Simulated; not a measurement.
This guess for Ti2TeP2 is about to be relaxed.

```
Ti Te P
1.0
     2.97395   -3.70664    0.00000
     2.97395    3.70664    0.00000
    -2.45921    0.00000    5.33169
Ti Te P
2 1 2
Direct
  0.63614 0.36386 0.00000
  0.36386 0.63614 0.00000
  0.50000 0.50000 0.50000
  0.13541 0.86459 0.50000
  0.86459 0.13541 0.50000
```

Computed with DFT PBE, scalar-relativistic, plane waves, PAW. Cutoff 420 eV, Gaussian smearing, Γ-centred meshes. Cell and atoms relax first on a coarse mesh, the cell is then made exact in the group found at 0.06 to 0.08 Å, and last on a converged mesh; the steps can't lower the symmetry of their start. No spin polarisation.

A guess keeps its type if space group and coordination stay and the shape of the cell changes little (axis ratios within about 15 %, angles within 6°); the volume may change.

Question: Does this structure survive the relaxation?

Answer: It doesn't keep its type. The symmetry goes from C2/m (No. 12) to I4/mmm (No. 139). The volume per atom shrinks by 24.2 %, from 23.5 to 17.8 Å³. The shortest distance goes from 2.01 Å (P–P) to 2.21 Å (P–P). Counting neighbours within 15 % of an atom's shortest distance, the start has P 1, Te 6, Ti 1 and the end P 5, Te 18, Ti 4. In detail, at the end Ti is surrounded by 4 P at 2.51 Å and 4 Te at 3.11 Å; Te is surrounded by 2 P at 3.02 Å, 8 Ti at 3.11 Å and 8 P at 3.47 Å; around P lie 1 P at 2.21 Å, 4 Ti at 2.51 Å, 1 Te at 3.02 Å and 4 Te at 3.47 Å.

```cif
data_structure
_symmetry_space_group_name_H-M 'P 1'
_symmetry_Int_Tables_number 1
_cell_length_a 5.2746
_cell_length_b 5.2746
_cell_length_c 5.2746
_cell_angle_alpha 127.732
_cell_angle_beta 127.732
_cell_angle_gamma 77.060
_cell_volume 89.09
loop_
_atom_site_label
_atom_site_type_symbol
_atom_site_fract_x
_atom_site_fract_y
_atom_site_fract_z
_atom_site_occupancy
Ti1 Ti 0.25000 0.75000 0.50000 1
Ti2 Ti 0.75000 0.25000 0.50000 1
Te1 Te 0.00000 0.00000 0.00000 1
P1 P 0.63394 0.63394 0.00000 1
P2 P 0.36606 0.36606 0.00000 1
```

The last run used a 10×10×10 mesh for its 5-atom cell and Gaussian smearing of 0.10 eV. These runs have no spin–orbit coupling, which can matter for Te. A structure relaxed within its symmetry needn't be a true minimum. Another cell of the same search, in Cmmm, lies 28 meV/atom lower, so this cell isn't the stable form at this level.

Wall-clock times with 5 atoms in the input, where recorded: PBE single point, 30 s; PBE cell relaxation (3 runs), 74 s to 1.7 min each. They ran on one thread of Arm Neoverse V1. Launch command: `dft run input.yaml --threads 1 --pin off --max-ram 2560MiB --backend cpu --events-out ev --progress --plain --runs-dir out`. Each time covers all that its run computed. The hosts were shared with other jobs. The program was a development build.
